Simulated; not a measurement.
Method: DFT PBE, scalar-relativistic, plane waves, PAW. All cells share a 420 eV cutoff and Γ-centred k meshes spaced about 0.3 Å⁻¹ or finer (0.25 for metals, 2π included). No spin polarisation.

Temperature and zero-point effects are left out.

Compare these two cells of Cd3SO2, each relaxed at this level.

A.

```
Cd S O
1.0
     5.77029   -3.30014    0.00000
     5.77029    3.30014    0.00000
     0.00000    0.00000    6.11583
Cd S O
6 2 4
Direct
  0.83228 0.53812 0.86047
  0.46188 0.16772 0.86047
  0.16772 0.46188 0.36046
  0.53812 0.83228 0.36046
  0.79795 0.20205 0.41889
  0.20205 0.79795 0.91889
  0.81883 0.18117 0.99711
  0.18117 0.81883 0.49711
  0.83714 0.50727 0.49654
  0.49273 0.16286 0.49654
  0.16286 0.49273 0.99653
  0.50727 0.83714 0.99653
```

B.

```
Cd S O
1.0
    -1.90687    5.74465    2.66318
     1.90687   -5.74465    2.66318
     1.90687    5.74465   -2.66318
Cd S O
3 1 2
Cartesian
  0.0000 2.1106 1.4754
  1.9069 3.6341 -1.1878
  0.0000 5.7447 1.0200
  0.0000 0.0000 0.0308
  1.9069 1.9736 2.6597
  1.9069 -1.9736 2.6597
```

**Question.** Which would you expect to be lower, and how large is the difference?

**Answer.** A is lower, by 22 meV/atom. A has S and O ordered on wurtzite sites, space group Cmc2_1 (No. 36), 19.4 Å³/atom and a gap of 0.27 eV on its mesh; B has S and O ordered on zinc blende sites, space group Imm2 (No. 44), 19.4 Å³/atom and no gap. In A, Cd on a site of symmetry 1 has 3 O at 2.22–2.23 Å and 1 S at 2.56 Å; S is surrounded by 4 Cd at 2.56–2.58 Å; O is surrounded by 4 Cd at 2.22–2.23 Å; 1 more site not described. In B, around Cd on a site of symmetry m lie 3 O at 2.22–2.25 Å and 1 S at 2.56 Å; S has 4 Cd at 2.54–2.56 Å; O is surrounded by 4 Cd at 2.22–2.25 Å; 1 more site not described. Both come from trial cells of a structure search.

Kohn–Sham gaps at this level usually fall short of measured ones. The zero gap of Imm2 may come from the functional, which often closes small gaps. Trial moments fell under 0.15 μB along the way in Imm2; another start might hold them. Small gaps are read on the mesh alone, and bands can cross between its points. With atoms moved at random, A came back. B had no clear such test and can be a saddle point.

Wall time of the runs, where recorded: PBE single point (2 runs, 6 atoms), 58 to 61 s each; PBE cell relaxation (2 runs, 6 to 12 atoms), 4.3 to 7.3 min each. They ran on one thread of Intel Xeon Platinum 8375C (Ice Lake). Launch command: `dft run input.yaml --threads 1 --pin off --max-ram 2560MiB --backend cpu --events-out ev --progress --plain --runs-dir out`. The times give a sense of scale, and aren't a controlled comparison. The hosts were shared with other jobs. The program was a development build.
